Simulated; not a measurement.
The cell is SnCl₂ in the CdI2 structure; cell and atoms were relaxed with r2SCAN+rVV10. The symmetry is P-3m1 (No. 164, trigonal); conventional cell a = 4.230 Å, c = 5.734 Å, 29.62 Å³ an atom. Sn is surrounded by 6 Cl at 2.86 Å; Cl is surrounded by 3 Sn at 2.86 Å.

```
Sn Cl
1.0
     4.23027    0.00000    0.00000
    -2.11514    3.66353    0.00000
     0.00000    0.00000    5.73427
Sn Cl
1 2
Direct
  0.00000 0.00000 0.00000
  0.33333 0.66667 0.25955
  0.66667 0.33333 0.74045
```

4 runs of the program on this cell differ in the functional (and in the settings that go with it). Levels are in eV from each run's valence top; v1 is the last filled band, c1 the first empty one.

Run A, mean stress +1.1 GPa (compression positive):
```tsv
point	v4	v3	v2	v1	c1	c2
Γ	-2.72	-2.72	-1.93	-1.55	3.15	4.89
M	-3.51	-2.62	-2.41	-0.46	3.92	5.44
K	-3.44	-2.90	-2.90	-0.43	5.44	5.44
A	-2.87	-2.61	-2.61	-0.52	2.85	4.68
```

Run B, mean stress +1.7 GPa (compression positive):
```tsv
point	v4	v3	v2	v1	c1	c2
Γ	-2.32	-2.32	-1.57	-1.46	2.33	3.98
M	-3.05	-2.21	-2.02	-0.43	3.06	4.50
K	-3.02	-2.47	-2.47	-0.41	4.50	4.50
A	-2.46	-2.20	-2.20	-0.46	2.04	3.78
```

Run C, mean stress +0.7 GPa (compression positive):
```tsv
point	v4	v3	v2	v1	c1	c2
Γ	-2.54	-2.54	-1.77	-1.48	2.58	4.28
M	-3.27	-2.42	-2.24	-0.44	3.36	4.83
K	-3.24	-2.69	-2.69	-0.42	4.85	4.85
A	-2.68	-2.42	-2.42	-0.49	2.29	4.07
```

Run D, mean stress -1.9 GPa (compression positive):
```tsv
point	v4	v3	v2	v1	c1	c2
Γ	-2.27	-2.27	-1.54	-1.50	2.15	3.86
M	-3.03	-2.18	-1.95	-0.46	2.89	4.39
K	-3.00	-2.44	-2.44	-0.44	4.39	4.39
A	-2.40	-2.14	-2.14	-0.46	1.85	3.65
```

**Question.** Match the runs to LDA, PBE, r2SCAN, HSE06.

**Answer.** A is HSE06, B is PBE, C is r2SCAN, D is LDA. In order of the gap: LDA 1.85, PBE 2.04, r2SCAN 2.29, HSE06 2.85 eV.

Values at 0 K without nuclear motion; spin polarisation is off, and the phase may be a hypothetical one.

Spin-orbit coupling is left out.

The stress of a hybrid is loosely converged in these runs.

The meshes of the hybrids are coarse, so their gaps aren't converged to the digits shown.

Run times: 6 timed runs behind this (inputs of 3 atoms) took 3.6 to 93 s of wall time each (median 17 s), on 2 threads of Arm Neoverse V1. Among them: LDA single point, 3.6 s; PBE band structure, 4.8 s; r2SCAN single point, 9.8 s; r2SCAN+rVV10 relaxation, 25 s; HSE06 single point, 93 s. Launch command: `dft run input.yaml --threads 2 --pin off --max-ram 2211MiB --backend cpu --events-out ev --progress --plain --runs-dir out`. This isn't a like-for-like benchmark. The hosts were shared, so the times are rough. The program was a development build.
